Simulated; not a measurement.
Input and command of a calculation (plane waves; scalar-relativistic PAW potentials unless the input names others):

```yaml
crystal:
  lattice:
    - [4.441924418, 0.0, 0.0]
    - [-2.220962209, 3.8468193877, 0.0]
    - [0.0, 0.0, 4.4713149006]
  atoms:
    - { symbol: Fe, position: [0.0, 0.0, 0.0] }
    - { symbol: Pt, position: [0.0, 0.0, 0.5] }
    - { symbol: Pt, position: [0.3333333333, 0.6666666667, 0.0] }
    - { symbol: Pt, position: [0.6666666667, 0.3333333333, 0.0] }
basis:
  ecutwfc: 420
kpoints:
  mp_grid: { grid: [12, 12, 10] }
hamiltonian:
  xc: pbe
scf:
  max_iter: 60
output:
  forces: true
  eigenvalues: true
  stress: true
```

```bash
dft run input.yaml --threads 1 --pin off --max-ram 2560MiB --backend cpu --events-out ev --progress --plain --runs-dir out
```

Problem. What will the program do with this input?

Solution. The program refuses it, because of no occupation method (scf.occupations: {"method": "gaussian", "width": 0.1} → not typed). With the sound run's settings it is accepted.

Abridged log:
```
Error: YAML parse error: `scf.occupations.method` is required: fixed only where the cell keeps a band gap throughout the run, explicit beside scf.occupations.values (under evaluate: without them), else a smearing such as fermi_dirac (scf.occupations.width is optional; its entry in the input reference gives the default)
```